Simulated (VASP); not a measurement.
# CeO (R-3m) in VASP: a series of runs

One crystal, CeO, is run at these levels: LDA+U; tasks: single point.

Everything below comes from runs of VASP 6.6.1. Logs are shortened: lines on timing, memory, paths and dates and some standing lists are left out, and cuts for length are marked.

**1. Starting point**

The structure is trigonal, space group R-3m (No. 166). The conventional cell has a = 2.464 Å, b = 2.464 Å, c = 11.791 Å, α = 90.00°, β = 90.00°, γ = 120.00°. Around Ce (site symmetry -3m) lie 6 O at 2.43 Å and 6 Ce at 2.46 Å. O (site symmetry -3m) is surrounded by 6 Ce at 2.43 Å and 6 O at 2.46 Å.

The cell comes from a database or a generator and needn't be the stable form of this composition.

**2. Single point, LDA+U, collinear spin, ferromagnetic start**

Input file INCAR:

```
SYSTEM = CeO
ALGO = Normal ; EDIFF = 1E-7
ENCUT = 520 ; GGA = CA
ISIF = 2 ; ISMEAR = 0
ISPIN = 2 ; LASPH = .True.
LCHARG = .False. ; LDAU = .True.
LDAUJ = 0 0 ; LDAUL = 3 -1
LDAUPRINT = 1 ; LDAUTYPE = 2
LDAUU = 5 0 ; LMAXMIX = 6
LORBIT = 11 ; LREAL = .False.
LWAVE = .False. ; MAGMOM = 1 0
NELM = 150 ; PREC = Accurate
SIGMA = 0.05
```

Input file KPOINTS:

```
k-points
0
Gamma
  9 9 9
  0 0 0
```

Input file POSCAR:

```
CeO
1.0
    1.2318552300      0.7112119500      3.9303922000
   -1.2318552300      0.7112119500      3.9303922000
    0.0000000000     -1.4224239000      3.9303922000
Ce O
1 1
Direct
    0.5000000000      0.5000000000      0.5000000000
    0.0000000000      0.0000000000      0.0000000000
```

Potentials or basis: VASP PAW LDA potentials, release 64 (Ce, O).

Run with:

```bash
cat potpaw_LDA.64/Ce/POTCAR potpaw_LDA.64/O/POTCAR > POTCAR
mpirun -np 1 vasp_std > vasp.out
```

OUTCAR:

```text
SYSTEM = CeO
   EDIFF = 1E-7
   ENCUT = 520
   GGA = CA
   ISIF = 2
   ISMEAR = 0
   ISPIN = 2
   LASPH = .True.
   LORBIT = 11
   LREAL = .False.
   NELM = 150
   PREC = Accurate

 ion  position               nearest neighbor table
   1  0.500  0.500  0.500-   2 2.43   2 2.43   2 2.43   2 2.43   2 2.43   2 2.43
   2  0.000  0.000  0.000-   1 2.43   1 2.43   1 2.43   1 2.43   1 2.43   1 2.43

  LATTYP: Found a trigonal (rhomboedric) cell.
 ALAT       =     4.1798651403
 COS(alpha) =     0.8262900079

  Lattice vectors:

 A1 = (   1.2318552300,   0.7112119500,   3.9303922000)
 A2 = (  -1.2318552300,   0.7112119500,   3.9303922000)
 A3 = (   0.0000000000,  -1.4224239000,   3.9303922000)

Analysis of symmetry for initial positions (statically):
=====================================================================
 Subroutine PRICEL returns:
 Original cell was already a primitive cell.

 Routine SETGRP: Setting up the symmetry group for a
 trigonal (rhombohedral) supercell.

 Subroutine GETGRP returns: Found 12 space group operations
 (whereof 12 operations were pure point group operations)
 out of a pool of 12 trial point group operations.

The static configuration has the point symmetry D_3d.

Analysis of symmetry for dynamics (positions and initial velocities):
=====================================================================
 Subroutine PRICEL returns:
 Original cell was already a primitive cell.

 Routine SETGRP: Setting up the symmetry group for a
 trigonal (rhombohedral) supercell.

 Subroutine GETGRP returns: Found 12 space group operations
 (whereof 12 operations were pure point group operations)
 out of a pool of 12 trial point group operations.

The dynamic configuration has the point symmetry D_3d.

Analysis of structural, dynamic, and magnetic symmetry:
=====================================================================
 Subroutine PRICEL returns:
 Original cell was already a primitive cell.

 Routine SETGRP: Setting up the symmetry group for a
 trigonal (rhombohedral) supercell.

 Subroutine GETGRP returns: Found 12 space group operations
[... 193 lines left out ...]
  o =  0.0867  v =  0.0000  0.0000  0.0000  0.0000  0.0000  0.0000  0.0000 -0.0000  0.0000  0.8350 -0.0000 -0.0000 -0.5502 -0.0000      0.0000  0.0000  0.0000  0.0000  0.0000  0.0000  0.0000  0.0000  0.0000  0.0000  0.0000  0.0000  0.0000  0.0000
  o =  0.3560  v = -0.9945  0.0000 -0.0000  0.1050 -0.0000  0.0000 -0.0000  0.0000  0.0000  0.0000  0.0000  0.0000  0.0000  0.0000      0.0000  0.0000  0.0000  0.0000  0.0000  0.0000  0.0000  0.0000  0.0000  0.0000  0.0000  0.0000  0.0000  0.0000
  o =  0.3560  v =  0.0000  0.0000  0.0000  0.0000  0.0000  0.0000  0.0000 -0.9945  0.0000 -0.0000  0.1051 -0.0000  0.0000 -0.0000      0.0000  0.0000  0.0000  0.0000  0.0000  0.0000  0.0000  0.0000  0.0000  0.0000  0.0000  0.0000  0.0000  0.0000

 number of electron      17.9999999 magnetization      -0.0000340

 Free energy of the ion-electron system (eV)
  ---------------------------------------------------
  ext. energy  EPLUGINS =         0.00000000
  ---------------------------------------------------
  free energy    TOTEN  =        -9.17197620 eV

  energy without entropy =       -9.17089918  energy(sigma->0) =       -9.17143769

 E-fermi :  14.0111     XC(G=0): -14.3745

 val. band max:       13.9824379187   @ k =  -0.3333   0.4444   0.2222
 cond. band min:      14.0243406483   @ k =  -0.3333   0.3333   0.3333
 fundamental gap:      0.0419027296
 Fermi energy:        14.0110665695

 spin component 1

 k-point     1 :       0.0000    0.0000    0.0000
  band No.  band energies     occupation
      1     -25.0797      1.00000
      2      -6.7845      1.00000
      3      -5.4263      1.00000
      4       2.7530      1.00000
      5       2.7530      1.00000
      6      10.8416      1.00000
      7      12.3925      1.00000
      8      13.3421      1.00000
      9      13.3421      1.00000
     10      15.0404      0.00000
     11      15.0955      0.00000
     12      16.0430      0.00000
[... 793 lines left out ...]
      3      -4.3770      1.00000
      4      -2.9425      1.00000
      5      -1.1033      1.00000
      6       8.5032      1.00000
      7       9.7405      1.00000
      8      10.6007      1.00000
      9      12.5027      1.00000
     10      12.9194      1.00000
     11      14.8747      0.00000
     12      15.4796      0.00000
     13      15.6889      0.00000
     14      16.4099      0.00000

 [... further k-points ...]

------------------------ aborting loop because EDIFF is reached ----------------------------------------

  FORCE on cell =-STRESS in cart. coord.  units (eV):
  Direction    XX          YY          ZZ          XY          YZ          ZX
  --------------------------------------------------------------------------------------
  -------------------------------------------------------------------------------------
  Total       30.5483973     30.5483975     -5.4149519      0.0000000      0.0000000      0.0000000
  in kB     2368.9350661   2368.9350751   -419.9130071      0.0000000      0.0000000      0.0000000
  external PRESSURE =    1439.3190447 kB  Pullay stress =       0.0000000 kB

 VOLUME and BASIS-vectors are now :
 -----------------------------------------------------------------------------
  energy-cutoff  :      520.00
  volume of cell :       20.66
      direct lattice vectors                 reciprocal lattice vectors
     1.231855230  0.711211950  3.930392200     0.405891851  0.234341769  0.084809178
    -1.231855230  0.711211950  3.930392200    -0.405891851  0.234341769  0.084809178
     0.000000000 -1.422423900  3.930392200     0.000000000 -0.468683538  0.084809178

 POSITION                                       TOTAL-FORCE (eV/Angst)
 -----------------------------------------------------------------------------------
      0.00000      0.00000      5.89559         0.000000     -0.000000     -0.000000
      0.00000      0.00000      0.00000        -0.000000      0.000000      0.000000
 -----------------------------------------------------------------------------------
    total drift:                               -0.000000     -0.000000      0.000000

  FREE ENERGIE OF THE ION-ELECTRON SYSTEM (eV)
  ---------------------------------------------------
  free  energy   TOTEN  =        -9.1719761987 eV

  energy  without entropy=       -9.1708991786  energy(sigma->0) =       -9.17143769

 total charge

# of ion       s       p       d       f       tot
--------------------------------------------------
    1        2.081   5.729   2.255   1.430  11.495
    2        1.577   3.424   0.000   0.000   5.002
--------------------------------------------------
tot          3.659   9.153   2.255   1.430  16.497

 magnetization (x)

# of ion       s       p       d       f       tot
--------------------------------------------------
    1        0.000   0.000   0.000  -0.000  -0.000
    2       -0.000  -0.000   0.000   0.000  -0.000
--------------------------------------------------
tot          0.000   0.000   0.000  -0.000  -0.000
```

OSZICAR:

```text
N       E                     dE             d eps       ncg     rms          rms(c)
DAV:   1     0.129843835330E+03    0.12984E+03   -0.78745E+03  4984   0.165E+03
DAV:   2     0.726519184271E+01   -0.12258E+03   -0.11356E+03  5834   0.270E+02
[... 24 lines left out ...]
DAV:  27    -0.917203931592E+01    0.56603E-05   -0.28860E-06  7422   0.143E-02    0.358E+00
DAV:  28    -0.917200265766E+01    0.36658E-04   -0.50282E-05  7746   0.635E-02    0.218E+00
DAV:  29    -0.917197673354E+01    0.25924E-04   -0.94090E-05  8134   0.965E-02    0.430E-01
DAV:  30    -0.917197691667E+01   -0.18313E-06   -0.62679E-06  6516   0.219E-02    0.276E-01
DAV:  31    -0.917197617076E+01    0.74591E-06   -0.45626E-06  7986   0.246E-02    0.126E-01
DAV:  32    -0.917197619873E+01   -0.27969E-07   -0.23853E-07  5056   0.469E-03
   1 F= -.91719762E+01 E0= -.91714377E+01  d E =-.107702E-02  mag=    -0.0000
```

Run time: 2.9 min. Hardware: 1 thread of Intel Xeon Platinum 8488C (Sapphire Rapids), shared host; peak memory 0.21 GiB.

What came out:

| Quantity | Value |
| --- | --- |
| Free energy | -9.1720 eV |
| Pressure | 143.9 GPa |
| Band gap on the k mesh | none (metal or under the smearing width) |
| Net moment | 0.00 μB per cell |
| Valence electrons inside the program's atomic spheres | Ce 11.49; O 5.00 |

Levels at points of the mesh, in eV from the Fermi level:
Spin up:
```
           k point  band 7  band 8  band 9  band 10  band 11  band 12
(0.00, 0.00, 0.00)   -1.62   -0.67   -0.67     1.03     1.08     2.03
```
Spin down:
```
           k point  band 7  band 8  band 9  band 10  band 11  band 12
(0.00, 0.00, 0.00)   -1.62   -0.67   -0.67     1.03     1.08     2.03
```

Eigenvalues of the final occupation matrices:
```tsv
site	spin	trace	eigenvalues
site 1 f	1	0.73	0.04 0.04 0.04 0.08 0.09 0.09 0.36
site 1 f	2	0.73	0.04 0.04 0.04 0.08 0.09 0.09 0.36
```

Caveat: the magnetic or orbital state may not be the lowest; the pressure on the cell as given is tens of GPa; spin-orbit coupling is left out, which moves the levels of the heavy elements. The state reached can hang on the start; a lower one may exist.

**3. Single point, LDA+U, collinear spin, zero start**

Input file INCAR:

```
SYSTEM = CeO
  PREC = Accurate
  ENCUT = 520
  EDIFF = 1E-6
  ISMEAR = 0
  SIGMA = 0.05
  LREAL = .False.
  LASPH = .True.
  NELM = 120
  ALGO = Normal
  ISIF = 2
  LWAVE = .False.
  LCHARG = .False.
  ISPIN = 2
  MAGMOM = 0 0
  LORBIT = 11
  LMAXMIX = 6
  LDAU = .True.
  LDAUTYPE = 2
  LDAUL = 3 -1
  LDAUU = 5 0
  LDAUJ = 0 0
  LDAUPRINT = 1
  GGA = CA
  NBANDS = 20
```

Input file KPOINTS:

```
regular mesh
0
Gamma
  9 9 9
  0 0 0
```

POSCAR is that of step 2.

Potentials or basis: VASP PAW LDA potentials, release 64 (Ce, O).

Run with:

```bash
cat potpaw_LDA.64/Ce/POTCAR potpaw_LDA.64/O/POTCAR > POTCAR
mpirun -np 1 vasp_std > vasp.out
```

OUTCAR:

```text
SYSTEM = CeO
   PREC = Accurate
   ENCUT = 520
   EDIFF = 1E-6
   ISMEAR = 0
   LREAL = .False.
   LASPH = .True.
   NELM = 120
   ISIF = 2
   ISPIN = 2
   LORBIT = 11
   GGA = CA

 ion  position               nearest neighbor table
   1  0.500  0.500  0.500-   2 2.43   2 2.43   2 2.43   2 2.43   2 2.43   2 2.43
   2  0.000  0.000  0.000-   1 2.43   1 2.43   1 2.43   1 2.43   1 2.43   1 2.43

  LATTYP: Found a trigonal (rhomboedric) cell.
 ALAT       =     4.1798651403
 COS(alpha) =     0.8262900079

  Lattice vectors:

 A1 = (   1.2318552300,   0.7112119500,   3.9303922000)
 A2 = (  -1.2318552300,   0.7112119500,   3.9303922000)
 A3 = (   0.0000000000,  -1.4224239000,   3.9303922000)

Analysis of symmetry for initial positions (statically):
=====================================================================
 Subroutine PRICEL returns:
 Original cell was already a primitive cell.

[... 255 lines left out ...]
      5       2.7529      1.00000
      6      10.8416      1.00000
[... 1097 lines left out ...]
     19      21.9770      0.00000
     20      31.1041      0.00000

 [... further k-points ...]

------------------------ aborting loop because EDIFF is reached ----------------------------------------

  FORCE on cell =-STRESS in cart. coord.  units (eV):
  Direction    XX          YY          ZZ          XY          YZ          ZX
  --------------------------------------------------------------------------------------
  -------------------------------------------------------------------------------------
  Total       30.5553383     30.5553384     -5.4165200      0.0000000      0.0000000      0.0000000
  in kB     2369.4733138   2369.4733228   -420.0346113      0.0000000      0.0000000      0.0000000
  external PRESSURE =    1439.6373417 kB  Pullay stress =       0.0000000 kB

 VOLUME and BASIS-vectors are now :
 -----------------------------------------------------------------------------
  energy-cutoff  :      520.00
  volume of cell :       20.66
      direct lattice vectors                 reciprocal lattice vectors
     1.231855230  0.711211950  3.930392200     0.405891851  0.234341769  0.084809178
    -1.231855230  0.711211950  3.930392200    -0.405891851  0.234341769  0.084809178
     0.000000000 -1.422423900  3.930392200     0.000000000 -0.468683538  0.084809178

 POSITION                                       TOTAL-FORCE (eV/Angst)
 -----------------------------------------------------------------------------------
      0.00000      0.00000      5.89559         0.000000     -0.000000      0.000000
      0.00000      0.00000      0.00000         0.000000      0.000000      0.000000
 -----------------------------------------------------------------------------------
    total drift:                               -0.000000     -0.000000      0.000000

  FREE ENERGIE OF THE ION-ELECTRON SYSTEM (eV)
  ---------------------------------------------------
  free  energy   TOTEN  =        -9.1719761860 eV

  energy  without entropy=       -9.1708985422  energy(sigma->0) =       -9.17143736

 total charge

# of ion       s       p       d       f       tot
--------------------------------------------------
    1        2.081   5.729   2.255   1.430  11.495
    2        1.577   3.424   0.000   0.000   5.002
--------------------------------------------------
tot          3.659   9.153   2.255   1.430  16.497

 magnetization (x)

# of ion       s       p       d       f       tot
--------------------------------------------------
    1        0.000  -0.000  -0.000  -0.000  -0.000
    2       -0.000   0.000   0.000   0.000   0.000
--------------------------------------------------
tot          0.000   0.000  -0.000  -0.000  -0.000
```

Run time: 4.4 min. Hardware: 1 thread of Intel Xeon Platinum 8488C (Sapphire Rapids), shared host; peak memory 0.23 GiB.

What came out:

| Quantity | Value |
| --- | --- |
| Free energy | -9.1720 eV |
| Pressure | 144.0 GPa |
| Band gap on the k mesh | none (metal or under the smearing width) |
| Net moment | 0.00 μB per cell |
| Valence electrons inside the program's atomic spheres | Ce 11.49; O 5.00 |

Stress tensor (GPa, compression positive):
```
236.95   0.00   0.00
  0.00 236.95   0.00
  0.00   0.00 -42.00
```

Eigenvalues of the final occupation matrices:
| site | spin | trace | eigenvalues |
| --- | --- | --- | --- |
| site 1 f | 1 | 0.73 | 0.04 0.04 0.04 0.08 0.09 0.09 0.36 |
| site 1 f | 2 | 0.73 | 0.04 0.04 0.04 0.08 0.09 0.09 0.36 |

Caveat: the magnetic or orbital state may not be the lowest; the pressure on the cell as given is tens of GPa; spin-orbit coupling is left out, which moves the levels of the heavy elements.

**4. Single point, LDA+U, collinear spin, random start**

Input file INCAR:

```
SYSTEM = CeO
ALGO     = Fast           ! electronic algorithm
EDIFF    = 1E-7           ! SCF threshold, eV
ENCUT    = 520            ! plane-wave cutoff, eV
GGA      = CA             ! functional
ISIF     = 2              ! what is computed and relaxed
ISMEAR   = 0              ! smearing method
ISPIN    = 2              ! spin polarisation
LASPH    = .TRUE.         ! aspherical terms in the spheres
LCHARG   = .FALSE.        ! write CHGCAR
LDAU     = .TRUE.         ! DFT+U
LDAUJ    = 0 0          
LDAUL    = 3 -1           ! shell
LDAUPRINT= 1            
LDAUTYPE = 2            
LDAUU    = 5 0            ! U, eV
LMAXMIX  = 6              ! l up to which the mixer works
LORBIT   = 11             ! projections on sites
LREAL    = .FALSE.        ! projectors in reciprocal space
LWAVE    = .FALSE.        ! write WAVECAR
MAGMOM   = -0.69 0        ! initial moments
NBANDS   = 20             ! bands
NELM     = 150            ! most SCF steps
PREC     = Accurate       ! precision mode
SIGMA    = 0.05           ! smearing width, eV
```

Input file KPOINTS:

```
k-points
0
G
  9 9 9
  0 0 0
```

POSCAR is that of step 3.

Run with:

```bash
cat potpaw_LDA.64/Ce/POTCAR potpaw_LDA.64/O/POTCAR > POTCAR
mpirun -np 1 vasp_std > vasp.out
```

Run time: 7.4 min. Hardware: 1 thread of Intel Xeon Platinum 8488C (Sapphire Rapids), shared host; peak memory 0.24 GiB.

The run converged. Its results:

```yaml
Free_energy: -9.1720 eV
Pressure: 144.0 GPa
Band_gap_on_the_k_mesh: none (metal or under the smearing width)
Net_moment: 0.00 μB per cell
Valence_electrons_inside_the_program's_atomic_spheres: Ce 11.49; O 5.00
```

Stress tensor (GPa, compression positive):
```
236.92   0.00   0.00
  0.00 236.92   0.00
  0.00   0.00 -41.97
```

Levels at points of the mesh, in eV from the Fermi level:
Spin up:
```tsv
k point	band 5	band 6	band 7	band 8	band 9	band 10	band 11	band 12	band 13	band 14
(0.00, 0.00, 0.00)	-11.26	-3.17	-1.62	-0.67	-0.67	1.03	1.08	2.03	2.03	2.66
```
Spin down:
```
           k point  band 6  band 7  band 8  band 9  band 10  band 11  band 12  band 13
(0.00, 0.00, 0.00)   -3.17   -1.62   -0.67   -0.67     1.03     1.08     2.03     2.03
```

Eigenvalues of the final occupation matrices:
| site | spin | trace | eigenvalues |
| --- | --- | --- | --- |
| site 1 f | 1 | 0.73 | 0.04 0.04 0.04 0.08 0.09 0.09 0.36 |
| site 1 f | 2 | 0.73 | 0.04 0.04 0.04 0.08 0.09 0.09 0.36 |

Caveat: the magnetic or orbital state may not be the lowest; the pressure on the cell as given is tens of GPa; spin-orbit coupling is left out, which moves the levels of the heavy elements.

**5. Single point, LDA+U, collinear spin, ferromagnetic start**

Input file INCAR:

```
SYSTEM = CeO
ALGO = Normal
EDIFF = 1E-6
ENCUT = 520
GGA = CA
ISIF = 2
ISMEAR = 0
ISPIN = 2
LASPH = .True.
LCHARG = .True.
LDAU = .True.
LDAUJ = 0 0
LDAUL = 3 -1
LDAUPRINT = 1
LDAUTYPE = 2
LDAUU = 5 0
LELF = .True.
LMAXMIX = 6
LORBIT = 11
LREAL = .False.
LVHAR = .True.
LWAVE = .False.
MAGMOM = 1 0
NBANDS = 20
NELM = 120
NUPDOWN = 2
PREC = Accurate
SIGMA = 0.05
```

Input file KPOINTS:

```
k-points
0
Gamma
  9 9 9
  0 0 0
```

POSCAR is that of step 4.

Run with:

```bash
cat potpaw_LDA.64/Ce/POTCAR potpaw_LDA.64/O/POTCAR > POTCAR
mpirun -np 1 vasp_std > vasp.out
```

It took 3 min on 1 thread of Intel Xeon Platinum 8488C (Sapphire Rapids), shared host; peak memory 0.22 GiB.

It converged, with:

```yaml
Free_energy: -8.1403 eV
Pressure: 161.1 GPa
Net_moment: 2.00 μB per cell
Site_moments: Ce +1.96; O +0.18 μB
Valence_electrons_inside_the_program's_atomic_spheres: Ce 11.61; O 5.00
```

Stress tensor (GPa, compression positive):
```
251.14   0.00   0.00
  0.00 251.14   0.00
  0.00   0.00 -18.90
```

Eigenvalues of the final occupation matrices:
```
    site  spin  trace                         eigenvalues
site 1 f     1   1.52  0.04 0.04 0.04 0.08 0.08 0.26 0.98
site 1 f     2   0.24  0.02 0.02 0.02 0.03 0.05 0.05 0.05
```

Caveat: the magnetic or orbital state may not be the lowest; the pressure on the cell as given is tens of GPa; spin-orbit coupling is left out, which moves the levels of the heavy elements; the total moment is fixed, so each spin has its own Fermi level. The state reached can hang on the start; a lower one may exist.

**6. Summary**

```csv
spin,fixed moment (μB),gap on the mesh (eV),pressure (GPa),moment (μB)
"collinear, ferromagnetic start",-,none,143.9,0.00
"collinear, zero start",-,none,144.0,0.00
"collinear, random start",-,none,144.0,0.00
"collinear, ferromagnetic start",2,-,161.1,2.00
```

Alike in all rows: task single point; level LDA+U; potentials or basis VASP PAW LDA potentials, release 64 (Ce, O); Ce f U = 5 eV; cell as given; k mesh 9 × 9 × 9; cutoff (eV) 520; smearing gaussian 0.05 eV.

Every run on the cell as given and a fine mesh finds a metal.

Caveats: the magnetic or orbital state may not be the lowest; the pressure on the cell as given is tens of GPa; spin-orbit coupling is left out, which moves the levels of the heavy elements; the total moment is fixed, so each spin has its own Fermi level (some runs).

Total energies depend on the potentials used, so only differences within one code and one set of settings carry meaning.
